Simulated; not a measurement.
Below is a relaxed structure of La4NbO3. The cell was found from a proposed guess, not taken from experiment.

Level of theory: DFT PBE, scalar-relativistic, plane waves, PAW. Cutoff 420 eV, Γ-centred mesh, Gaussian smearing, no spin polarisation.

```
La Nb O
1.0
     1.80200    1.04039   14.31585
    -1.80200    1.04039   14.31585
     0.00000   -2.08077   14.31585
La Nb O
4 1 3
Direct
  0.13147 0.13147 0.13147
  0.86853 0.86853 0.86853
  0.39396 0.39396 0.39396
  0.60604 0.60604 0.60604
  0.00000 0.00000 0.00000
  0.76352 0.76352 0.76352
  0.23648 0.23648 0.23648
  0.50000 0.50000 0.50000
```

Formation energies are uncorrected and refer to the elements' standard structures at the same level (O₂ as a molecule).

Task: Find its symmetry and describe it.

Result: R-3m (No. 166). Conventional cell: a = 3.604 Å, c = 42.948 Å. La on its first site has 6 O at 2.56–2.57 Å; around La on its second site lie 3 O at 2.60 Å and 3 Nb at 3.33 Å; Nb has 6 La at 3.33 Å and 6 Nb at 3.60 Å; O on a site of symmetry 3m has 6 La at 2.56–2.60 Å; 1 more site not described.

Task: How far does it lie from the elements in energy?

Result: −1.84 eV/atom. Whether it is stable depends on the other phases of the system, which aren't compared here.

Task: Is it a metal?

Result: Yes, bands cross the Fermi level on the 12×12×12 mesh.

The last run used a 12×12×12 mesh for its 8-atom cell and Gaussian smearing of 0.10 eV. An odd number of electrons in the primitive cell allows no gap without spin; a larger cell or a magnetic state could open one. The cell is a metal run without spin; a magnetic state may lie lower. Symmetry constrained the relaxation, so the result can be a saddle point.

Wall times with 8 atoms in the input, where recorded: PBE single point, 1.8 min; PBE cell relaxation (2 runs), 2 to 18 min each. They ran on one thread of Arm Neoverse V1. Launch command: `dft run input.yaml --threads 1 --pin off --max-ram 2560MiB --backend cpu --events-out ev --progress --plain --runs-dir out`. This isn't a like-for-like benchmark. The hosts were shared, and the program was a development build.
